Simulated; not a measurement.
## Sr on Al(111): change of the work function

Wanted: Δφ(θ) for Sr/Al(111), starting from the hcp site.

Calculated with an electronic-structure code; plane-wave DFT, PBE, built-in PAW.

### 1. The starting structure

The cell holds 4 atoms: 4 Al. Cell: a = 2.864 Å, b = 2.864 Å, c = 25.015 Å, α = 90.0°, β = 90.0°, γ = 60.0°. Vacuum lies along c.

### 2. The clean slab

The bare slab comes first, as the zero from which every change is counted. The two lowest layers are held at bulk places and the upper ones relax. The dipole correction removes the false field that a one-sided slab makes across the periodic vacuum, so each face gets a flat vacuum level of its own.

File input.yaml:

```yaml
crystal:
  lattice:
    - [2.8637824638, 0.0, 0.0]
    - [1.4318912319, 2.4801083646, 0.0]
    - [0.0, 0.0, 25.0148057707]
  atoms:
    - { symbol: Al, position: [0.0, 0.0, 0.3597869231] }
    - { symbol: Al, position: [0.3333333333, 0.3333333333, 0.4532623077] }
    - { symbol: Al, position: [0.6666666667, 0.6666666667, 0.5467376923] }
    - { symbol: Al, position: [0.0, 0.0, 0.6402130769] }
kpoints:
  mp_grid: { grid: [12, 12, 1] }
hamiltonian:
  xc: pbe
scf:
  occupations: { method: fermi_dirac, width: 0.1 }
  convergence: { dr2_threshold: 1.0e-08 }
efield:
  axis: 3
  dipole_correction: true
  ramp_position: 0.97
  ramp_width: 0.06
relax:
  f_tol: 0.02
  max_steps: 60
  constraints: [{ sites: [0, 1] }]
output:
  write_potential: true
  write_density: true
  volumetric_format: npy
```

On the command line:

```bash
$ dft run input.yaml --threads 4 --pin off --max-ram 6144MiB --backend cpu --events-out ev --progress --plain --runs-dir out
```

Numbers of over 12 decimals in the logs are rounded to 6 here.

The log of the run:

```text
Engine: dft, aarch64-unknown-linux-gnu
Pseudopotentials: kind: paw
Pseudopotential: Al, paw, valence charge 3, recommended cutoff 420 eV (normal), Al.paw
Functional definition: PBE
  parameter kappa = 0.804
  parameter beta = 0.066725
  exchange = pbe_x(kappa = kappa, mu = beta*pi^2/3)
  correlation = pbe_c(beta = beta)
Crystal: 4 atoms, lattice volume = 177.667 Å³
Basis set: ecut = 420 eV, 3467 PW (Γ), exchange–correlation on 40×40×360 points (8 copies of the dense FFT grid, shifted against one another)
Bands: 10, of which v1, the nominal top of the filled ones, is band 6 counted from 1 (5 counted from 0)
Symmetry: 6 space group operations
k-points: 19 of 144 (time reversal used)
Non-local potential: Al, projectors of the file, l = 0: 2, l = 1: 2, l = 2: 1
PAW form: soft (Blöchl's): semilocal exchange-correlation on the pseudo side does not see the compensation charge
PAW one-centre angular grid: Al, 110 points (default); XC on 64 Gauss nodes
Initial density: superposition of atomic densities (neutral atoms: chi_scale 0, normalization atom), corrected by the library's trained network
Initial wavefunctions: pseudopotential atomic-orbital guess
Functional: x = pbe(κ = 0.804, μ = 0.219515), c = pbe(β = 0.066725)
SCF iter   1: F=—  HF=-2149.281065 eV  |F-HF|=—  |Δ(HF+E_count)|=         —  Δρ=1.37e-3  dr2=4.13e-2  ethr=1.77e-3  p=-0.000 e·Å  D=-1.79e-14 V/Å  ΔV_dip=0.00 eV  dr2_dipole=1.23e-6  V_vac-E_F(+/−)=3.96/3.96 eV  ⟨swp⟩=8.2  Hψ=1709  notcnv=0
efield: sawtooth ramp at fractional position 0.9700 (set: `efield.ramp_position`, or a place that a band, a saddle search or an elastic batch's reference lends), width 0.0600; the density the first Hamiltonian is built on has a dipole p = -0.000 e·Å; the dipole correction subtracts the counter field D = -1.79e-14 V/Å, which shifts the + side's vacuum level by +0.00 eV against the − side's; the planar-averaged density in the ramp window peaks in size at 6.8e-6 e/Å³
preconditioner: auto → LDOS  [metal: Δε(μ)=0.035 eV  Ē_g=6.481 eV  σ=0.100 eV  W_gap=0.09  n_scr=12 (ndim 8)  ℏωp=9.7 eV  f_vac=0.517  D(μ)=1.93/eV (n_scr^D=10)  β→1.0]
SCF iter   2: F=—  HF=-2149.278663 eV  |F-HF|=—  |Δ(HF+E_count)|=   2.40e-3  Δρ=4.15e-4  dr2=5.50e-4  ethr=3.44e-4  p=-0.000 e·Å  D=-2.16e-5 V/Å  ΔV_dip=0.00 eV  dr2_dipole=9.75e-7  V_vac-E_F(+/−)=4.05/4.05 eV  ⟨swp⟩=1.4  Hψ=364  notcnv=0
SCF iter   3: F=—  HF=-2149.278781 eV  |F-HF|=—  |Δ(HF+E_count)|=   1.19e-4  Δρ=1.46e-4  dr2=1.74e-4  ethr=4.59e-6  p=-0.000 e·Å  D=-1.14e-5 V/Å  ΔV_dip=0.00 eV  dr2_dipole=2.69e-9  V_vac-E_F(+/−)=4.05/4.05 eV  ⟨swp⟩=2.3  Hψ=349  notcnv=0
SCF iter   4: F=—  HF=-2149.278775 eV  |F-HF|=—  |Δ(HF+E_count)|=   5.99e-6  Δρ=2.72e-5  dr2=6.01e-6  ethr=1.45e-6  p=-0.000 e·Å  D=-4.98e-6 V/Å  ΔV_dip=0.00 eV  dr2_dipole=2.17e-9  V_vac-E_F(+/−)=4.05/4.05 eV  ⟨swp⟩=2.6  Hψ=311  notcnv=0
SCF iter   5: F=—  HF=-2149.278723 eV  |F-HF|=—  |Δ(HF+E_count)|=   5.29e-5  Δρ=8.22e-6  dr2=2.22e-7  ethr=5.01e-8  p=-0.000 e·Å  D=-2.03e-6 V/Å  ΔV_dip=0.00 eV  dr2_dipole=6.75e-11  V_vac-E_F(+/−)=4.05/4.05 eV  ⟨swp⟩=2.3  Hψ=315  notcnv=0
SCF iter   6: F=—  HF=-2149.278723 eV  |F-HF|=—  |Δ(HF+E_count)|=   3.20e-7  Δρ=1.90e-6  dr2=2.67e-8  ethr=1.85e-9  p=-0.000 e·Å  D=-6.72e-7 V/Å  ΔV_dip=0.00 eV  dr2_dipole=1.52e-13  V_vac-E_F(+/−)=4.05/4.05 eV  ⟨swp⟩=2.4  Hψ=314  notcnv=0
SCF iter   7: F=-2149.278723 eV  HF=-2149.278723 eV  |F-HF|=4.12e-9  |Δ(HF+E_count)|=   1.70e-8  Δρ=3.92e-7  dr2=9.35e-10  ethr=8.33e-11  p=-0.000 e·Å  D=-5.42e-8 V/Å  ΔV_dip=0.00 eV  dr2_dipole=9.01e-15  V_vac-E_F(+/−)=4.05/4.05 eV  ⟨swp⟩=9.1  Hψ=1233  notcnv=0
SCF 1 converged in 7 iterations: F = -2149.278723 eV  dr2 = 9.35e-10
  greatest PAW one-centre occupation: 0.462 electrons in one spin orbital (limit 2), on the Al atom at site 0 (counted from 0), in its partial waves of l = 0
relax step   1: F+E_penalty+E_count = -2149.27872285 eV  Δ(F+E_penalty+E_count) = +0.000e0 eV  max|allowed force component| = 1.320e-1 eV/Å  Δτ_max = 0.0000 Å  (7 SCF iters, accepted)
Initial density: handed on by an earlier stage of this run
Initial wavefunctions: those handed on with the density
iter 1 solved again at ethr=3.27e-4 eV; its pass at ethr=3.10e-3 eV (dr2=3.92e-2 eV) is discarded
SCF iter   1: F=—  HF=-2149.285073 eV  |F-HF|=—  |Δ(HF+E_count)|=         —  Δρ=1.34e-3  dr2=3.83e-2  ethr=3.27e-4  p=-0.000 e·Å  D=-5.64e-8 V/Å  ΔV_dip=0.00 eV  dr2_dipole=4.72e-3  V_vac-E_F(+/−)=4.05/4.05 eV  ⟨swp⟩=1.2  Hψ=1170  notcnv=0
efield: sawtooth ramp at fractional position 0.9700 (set: `efield.ramp_position`, or a place that a band, a saddle search or an elastic batch's reference lends), width 0.0600; the density the first Hamiltonian is built on has a dipole p = -0.000 e·Å; the dipole correction subtracts the counter field D = -5.64e-8 V/Å, which shifts the + side's vacuum level by +0.00 eV against the − side's; the planar-averaged density in the ramp window peaks in size at 1.7e-7 e/Å³
preconditioner: auto → LDOS  [metal: Δε(μ)=0.063 eV  Ē_g=6.503 eV  σ=0.100 eV  W_gap=0.15  n_scr=12 (ndim 8)  ℏωp=9.7 eV  f_vac=0.521  D(μ)=1.95/eV (n_scr^D=10)  β→1.0]
SCF iter   2: F=—  HF=-2149.281981 eV  |F-HF|=—  |Δ(HF+E_count)|=   3.09e-3  Δρ=4.25e-4  dr2=1.25e-3  ethr=3.19e-4  p=0.000 e·Å  D=1.83e-7 V/Å  ΔV_dip=-0.00 eV  dr2_dipole=2.59e-4  V_vac-E_F(+/−)=4.03/4.03 eV  ⟨swp⟩=2.1  Hψ=258  notcnv=0
SCF iter   3: F=—  HF=-2149.281849 eV  |F-HF|=—  |Δ(HF+E_count)|=   1.32e-4  Δρ=1.92e-4  dr2=2.96e-4  ethr=1.04e-5  p=0.000 e·Å  D=6.48e-5 V/Å  ΔV_dip=-0.00 eV  dr2_dipole=1.61e-6  V_vac-E_F(+/−)=4.02/4.02 eV  ⟨swp⟩=2.4  Hψ=337  notcnv=0
SCF iter   4: F=—  HF=-2149.281822 eV  |F-HF|=—  |Δ(HF+E_count)|=   2.74e-5  Δρ=2.12e-5  dr2=3.32e-6  ethr=2.46e-6  p=0.000 e·Å  D=8.41e-5 V/Å  ΔV_dip=-0.00 eV  dr2_dipole=8.89e-8  V_vac-E_F(+/−)=4.02/4.02 eV  ⟨swp⟩=2.3  Hψ=272  notcnv=0
SCF iter   5: F=—  HF=-2149.281817 eV  |F-HF|=—  |Δ(HF+E_count)|=   5.16e-6  Δρ=7.09e-6  dr2=1.96e-7  ethr=2.77e-8  p=0.000 e·Å  D=7.28e-5 V/Å  ΔV_dip=-0.00 eV  dr2_dipole=1.98e-8  V_vac-E_F(+/−)=4.02/4.02 eV  ⟨swp⟩=2.4  Hψ=343  notcnv=0
SCF iter   6: F=—  HF=-2149.281817 eV  |F-HF|=—  |Δ(HF+E_count)|=   1.41e-7  Δρ=1.36e-6  dr2=1.11e-8  ethr=1.64e-9  p=0.000 e·Å  D=6.54e-5 V/Å  ΔV_dip=-0.00 eV  dr2_dipole=2.37e-11  V_vac-E_F(+/−)=4.02/4.02 eV  ⟨swp⟩=2.5  Hψ=297  notcnv=0
SCF iter   7: F=-2149.281817 eV  HF=-2149.281817 eV  |F-HF|=2.26e-9  |Δ(HF+E_count)|=   5.28e-9  Δρ=3.43e-7  dr2=8.98e-10  ethr=8.33e-11  p=0.000 e·Å  D=6.31e-5 V/Å  ΔV_dip=-0.00 eV  dr2_dipole=4.99e-14  V_vac-E_F(+/−)=4.02/4.02 eV  ⟨swp⟩=9.1  Hψ=1236  notcnv=0
SCF 2 converged in 7 iterations: F = -2149.281817 eV  dr2 = 8.98e-10
  greatest PAW one-centre occupation: 0.463 electrons in one spin orbital (limit 2), on the Al atom at site 3 (counted from 0), in its partial waves of l = 0
relax step   2: F+E_penalty+E_count = -2149.28181683 eV  Δ(F+E_penalty+E_count) = -3.094e-3 eV  max|allowed force component| = 5.697e-2 eV/Å  Δτ_max = 0.0619 Å  (7 SCF iters, accepted)
SCF iter   1: F=—  HF=-2149.282212 eV  |F-HF|=—  |Δ(HF+E_count)|=         —  Δρ=2.15e-4  dr2=1.06e-3  ethr=4.10e-5  p=0.000 e·Å  D=6.31e-5 V/Å  ΔV_dip=-0.00 eV  dr2_dipole=1.83e-4  V_vac-E_F(+/−)=4.02/4.02 eV  ⟨swp⟩=2.3  Hψ=665  notcnv=0
efield: sawtooth ramp at fractional position 0.9700 (set: `efield.ramp_position`, or a place that a band, a saddle search or an elastic batch's reference lends), width 0.0600; the density the first Hamiltonian is built on has a dipole p = 0.000 e·Å; the dipole correction subtracts the counter field D = 6.31e-5 V/Å, which shifts the + side's vacuum level by -0.00 eV against the − side's; the planar-averaged density in the ramp window peaks in size at 5.2e-8 e/Å³
preconditioner: auto → LDOS  [metal: Δε(μ)=0.068 eV  Ē_g=6.492 eV  σ=0.100 eV  W_gap=0.16  n_scr=12 (ndim 8)  ℏωp=9.7 eV  f_vac=0.520  D(μ)=1.91/eV (n_scr^D=10)  β→1.0]
SCF iter   2: F=—  HF=-2149.282108 eV  |F-HF|=—  |Δ(HF+E_count)|=   1.05e-4  Δρ=1.28e-4  dr2=8.40e-5  ethr=8.83e-6  p=0.000 e·Å  D=7.97e-5 V/Å  ΔV_dip=-0.00 eV  dr2_dipole=8.18e-7  V_vac-E_F(+/−)=4.02/4.02 eV  ⟨swp⟩=1.6  Hψ=363  notcnv=0
SCF iter   3: F=—  HF=-2149.282096 eV  |F-HF|=—  |Δ(HF+E_count)|=   1.15e-5  Δρ=2.29e-5  dr2=9.96e-6  ethr=7.00e-7  p=-0.000 e·Å  D=-1.38e-5 V/Å  ΔV_dip=0.00 eV  dr2_dipole=1.95e-6  V_vac-E_F(+/−)=4.02/4.02 eV  ⟨swp⟩=2.7  Hψ=381  notcnv=0
SCF iter   4: F=—  HF=-2149.282096 eV  |F-HF|=—  |Δ(HF+E_count)|=   1.66e-7  Δρ=5.61e-6  dr2=6.74e-7  ethr=8.30e-8  p=-0.000 e·Å  D=-3.55e-5 V/Å  ΔV_dip=0.00 eV  dr2_dipole=1.17e-7  V_vac-E_F(+/−)=4.02/4.02 eV  ⟨swp⟩=1.4  Hψ=224  notcnv=0
SCF iter   5: F=-2149.282096 eV  HF=-2149.282096 eV  |F-HF|=7.80e-9  |Δ(HF+E_count)|=   4.74e-8  Δρ=9.71e-7  dr2=3.57e-9  ethr=8.33e-11  p=-0.000 e·Å  D=-4.17e-5 V/Å  ΔV_dip=0.00 eV  dr2_dipole=4.98e-10  V_vac-E_F(+/−)=4.02/4.02 eV  ⟨swp⟩=8.5  Hψ=1456  notcnv=0
SCF 3 converged in 5 iterations: F = -2149.282096 eV  dr2 = 3.57e-9
  greatest PAW one-centre occupation: 0.463 electrons in one spin orbital (limit 2), on the Al atom at site 0 (counted from 0), in its partial waves of l = 0
relax step   3: F+E_penalty+E_count = -2149.28209604 eV  Δ(F+E_penalty+E_count) = -2.792e-4 eV  max|allowed force component| = 2.389e-3 eV/Å  Δτ_max = 0.0093 Å  (5 SCF iters, accepted)
NSCF: frozen V_eff on 19 k-points
the band table was solved once a step of the walk had ended and its energy, with any forces and stress, was formed, with the checks that follow a solve (2035 applications of the Hamiltonian). They found nothing against the state; the energy, forces and stress were not computed again (output.eigenvalues in the input reference)
WARN: The input density's exchange-correlation potential varies sharply where the density is thin. Do not read a vacuum level from v_tot or v_xc, or from such a field of the output density. On a cell that repeats whose density bears no net charge and no dipole along the vacuum's axis use v_es (v_loc + v_h of the components); under efield.dipole_correction with no amplitude use v_es + v_field, which holds any external [...]
SCF converged after 5 iterations
Free energy (F): -2149.282096 eV
Harris-Foulkes:  -2149.282096 eV  (|F-HF|=7.80e-9)
Internal energy: -2149.219587 eV  (E = F + TS)
E sigma→0 (E₀):  -2149.250841 eV
Entropy (-TS):   -0.062509 eV (-15.627 meV/atom)
Fermi energy:    0.479266 eV
Dipole field:    D = -0.000074 V/Å  (p = -0.000072 e·Å, saw-weighted, corrected)
Work function:   Φ+ = 4.0205 eV   Φ− = 4.0187 eV
Levels:          The Fermi level and band energies are counted from a zero that moves with the ramp; work functions are not
--- Per-component energies (eV) ---
  E_band       = -44.413710
  E_kinetic    = 87.546439
  E_local      = -3014.590160  (includes V_loc(G=0)·N_el)
  E_nonlocal   = 41.703702
  E_hartree    = 1484.218607
  E_xc         = -156.809171
  E_vxc        = -112.957825  (∫ρ·V_xc dr)
  E_paw        = -1869.225999  (= ΣΔE_a)
  E_vpaw       = -14.554873  (= ΣTr[D̂ρ^β])
  E_aug_tail   = -0.000009  (compensation charges beyond the density's cutoff)
  E_efield     = 0.000000  (sawtooth field / dipole correction)
  E_vefield    = -0.000024  (∫n·V_field dr)
  E_ewald      = 1277.937005
  E_smearing   = -0.062509  (= −TS)
  E_closure    = 0.000000  (closes the sum)
  Σ components = -2149.282096   (vs F -2149.282096, Δ=0.00e0)
--- Forces (eV/Å), atoms counted from 1 ---
  atom   1  Al    -0.00000000     0.00000000     0.01001897
  atom   2  Al    -0.00000000     0.00000000    -0.01099826
  atom   3  Al     0.00000000    -0.00000000    -0.00139916
  atom   4  Al     0.00000000    -0.00000000     0.00238922
  max |Σ_I F_I| component: 1.08e-5 eV/Å
--- Band table (eV; the first three rows and the last of 19) ---
  k-point 0: bands = ["-10.3221", "-9.2285", "-7.6200", "-5.3461", "-2.8883", "0.0394", "2.5925", "4.0136", "4.4355", "5.4494"]
  k-point 1: bands = ["-10.1555", "-9.0628", "-7.4556", "-5.1818", "-2.7320", "0.1950", "2.7478", "4.1769", "4.6017", "5.6108"]
  k-point 2: bands = ["-9.6568", "-8.5668", "-6.9634", "-4.6912", "-2.2635", "0.6555", "3.1920", "4.6420", "5.0801", "5.6506"]
  k-point 18: bands = ["-2.6054", "-2.5276", "-2.5272", "-1.6010", "-1.5972", "-1.4746", "-0.1635", "-0.1632", "0.8321", "2.3628"]
--- Relaxed structure (3 steps of the walk, 3 accepted, 0 SCFs on fresh bases) ---
  F+E_penalty+E_count = -2149.28209604 eV   max|allowed force component| = 2.389e-3 eV/Å
  atoms:
    - { symbol: Al, position: [0.0, 0.0, 0.3597869231] }
    - { symbol: Al, position: [0.333333, 0.333333, 0.453262] }
    - { symbol: Al, position: [0.666667, 0.666667, 0.544636] }
    - { symbol: Al, position: [0, 0, 0.637923] }
```

Elapsed: 2.2 s, on 4 threads of Arm Neoverse V2, shared host; peak memory 0.38 GiB; 8 s of CPU time.

The steps of the relaxation:

```
step  energy less that of the first step (eV)  largest force component (eV/Å)
   1                                   0.0000                          0.1320
   2                                  -0.0031                          0.0570
   3                                  -0.0034                          0.0024
```

The run keeps the 6 symmetry operations that it works with, so distortions that break them were not tested.

The atoms that moved most (Å):

```
atom     dx     dy      dz  length
 Al4  0.000  0.000  -0.057   0.057
 Al3  0.000  0.000  -0.053   0.053
```

The relaxed structure:

```cif
data_structure
_symmetry_space_group_name_H-M 'P 1'
_symmetry_Int_Tables_number 1
_cell_length_a 2.8638
_cell_length_b 2.8638
_cell_length_c 25.0148
_cell_angle_alpha 90.000
_cell_angle_beta 90.000
_cell_angle_gamma 60.000
_cell_volume 177.67
loop_
_atom_site_label
_atom_site_type_symbol
_atom_site_fract_x
_atom_site_fract_y
_atom_site_fract_z
_atom_site_occupancy
Al1 Al 0.00000 0.00000 0.35979 1
Al2 Al 0.33333 0.33333 0.45326 1
Al3 Al 0.66667 0.66667 0.54464 1
Al4 Al 0.00000 0.00000 0.63792 1
```

This step gave:

| Item | Value |
| --- | --- |
| energy at zero smearing | -2149.2508 eV |
| work function, upper face | 4.021 eV |
| dipole along the normal | -7.22e-5 e·Å |

Running mean over 2.338 Å of the planar mean; the ramp of the sawtooth is left out. Table of electron's electrostatic potential energy less the Fermi level by z:

```
z (Å)  electron's electrostatic potential energy less the Fermi level (eV)
  3.5                                                                 4.02
  4.0                                                                 4.02
  4.5                                                                 4.02
  5.0                                                                 4.01
  5.5                                                                 3.99
  6.0                                                                 3.92
  6.5                                                                 3.69
  7.0                                                                 2.91
  7.5                                                                0.996
  8.0                                                                -1.37
  8.5                                                                -3.48
  9.0                                                                -4.40
  9.5                                                                -4.56
 10.0                                                                -4.58
 10.5                                                                -4.60
 11.0                                                                -4.61
 11.5                                                                -4.65
 12.0                                                                -4.78
 12.5                                                                -4.81
 13.0                                                                -4.77
 13.5                                                                -4.65
 14.0                                                                -4.62
 14.5                                                                -4.62
 15.0                                                                -4.59
 15.5                                                                -4.56
 16.0                                                                -4.37
 16.5                                                                -3.33
 17.0                                                                -1.17
 17.5                                                                 1.19
 18.0                                                                 3.02
 18.5                                                                 3.72
 19.0                                                                 3.93
 19.5                                                                 3.99
 20.0                                                                 4.01
 20.5                                                                 4.02
 21.0                                                                 4.02
 21.5                                                                 4.02
```

The relaxation took 3 steps and lowered the energy by 0.0034 eV; the largest force on the free atoms ends at 0.0024 eV/Å.

The work function of the upper face is 4.02 eV.

(Part 1 of 5 ends here.)

[Logs are printed without paths, hosts, clocks, repeated set-up lines and the standing remarks that a program may print on its own settings, such as how far it seeks lower states.]

[Hosts, paths, dates, database ids (printed as entryN), source tags and the programs' standing remarks are cut or masked in the printed files.]

[Maps of the electrostatic potential energy from the program leave out the sawtooth potential of an applied field or a dipole correction, so their vacuum need not be flat; planar profiles and work functions include it.]
